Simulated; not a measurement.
## Nb started on an Al site in zincblende AlN, 64 atoms, charge +2

All numbers come from an electronic-structure code (PAW, plane waves, no spin–orbit coupling) at the single k point (¼, ¼, ¼) without its symmetry partners. The atoms were relaxed with PBEsol in a fixed cell; other functionals are single points on those atoms unless said otherwise. The valence top and gap of the host come from its small cell on a dense mesh, with the band extrema sought between the mesh points, lined up by the mean potential, PBEsol gap 3.19 eV, HSE06 gap 4.55 eV, r²SCAN gap 3.94 eV. The charge correction uses an assumed dielectric constant of 8.5.

Cell: a = 8.755 Å, b = 8.755 Å, c = 8.755 Å, α = 90.00°, β = 90.00°, γ = 90.00°.

Nearest atoms after relaxation, from the placed atom (for vacancies from the middle of the vacant sites): N at 1.94 Å, N at 1.94 Å, N at 1.94 Å, N at 1.94 Å, Al at 3.16 Å, Al at 3.16 Å, Al at 3.16 Å, Al at 3.16 Å.

Chemical potentials μ are those of reference phases of the elements at zero temperature by the same functional (the usual solids, diamond for C, grey Sn, and the molecules H2, N2, O2, F2, Cl2, Br2 and S8).

```csv
functional,E(defect) − E(host) − Σ nμ + q·E_VBM (eV),monopole (eV),alignment (eV),formation energy at E_F = VBM (eV),moment (μB),"wall time, shared host"
PBEsol,-2.83,1.10,0.43,-1.30,0 (no spin),24 s on NVIDIA H100 (relaxation)
HSE06,-4.43,1.10,0.47,-2.86,0 (no spin),33 s on NVIDIA H100
r²SCAN,-3.17,1.10,0.46,-1.61,0 (no spin),16 s on NVIDIA H100
```

Task: How does the monopole term follow by hand for this cubic cell?

Result: q²·α·e²/(4πε₀)/(2εL) with the Madelung constant α = 2.837 and e²/4πε₀ = 14.40 eV·Å: 4 × 2.837 × 14.40 / (2 × 8.5 × 8.755) = 1.10 eV.

HSE06 one-electron levels near the gap (the ten most localised at most), from the host's valence top, not corrected for the charge's images:

| level (eV) | spin | filling | atoms sharing it | element of the atom with most weight |
| --- | --- | --- | --- | --- |
| -0.16 | both | 2.00 | 25.6 | spread |
| -0.16 | both | 2.00 | 25.6 | spread |
| -0.13 | both | 2.00 | 34.1 | spread |
| -0.01 | both | 2.00 | 36.9 | spread |
| -0.01 | both | 2.00 | 36.9 | spread |
| 4.60 | both | 0.00 | 3.1 | Nb |
| 4.60 | both | 0.00 | 3.1 | Nb |

r²SCAN one-electron levels near the gap (the ten most localised at most), from the host's valence top, not corrected for the charge's images:

```csv
level (eV),spin,filling,atoms sharing it,element of the atom with most weight
-0.13,both,2.00,25.4,spread
-0.13,both,2.00,25.4,spread
-0.11,both,2.00,33.9,spread
0.00,both,2.00,36.5,spread
0.00,both,2.00,36.5,spread
3.71,both,0.00,2.9,Nb
3.71,both,0.00,2.9,Nb
```

All elements are taken at their own reference at once; growth conditions shift these energies, within the limits that competing phases set.

The runs had no spin; a d shell or close levels can favour a state with a moment.

One k point and a cell of this size can leave errors of several tenths of an eV in such numbers.
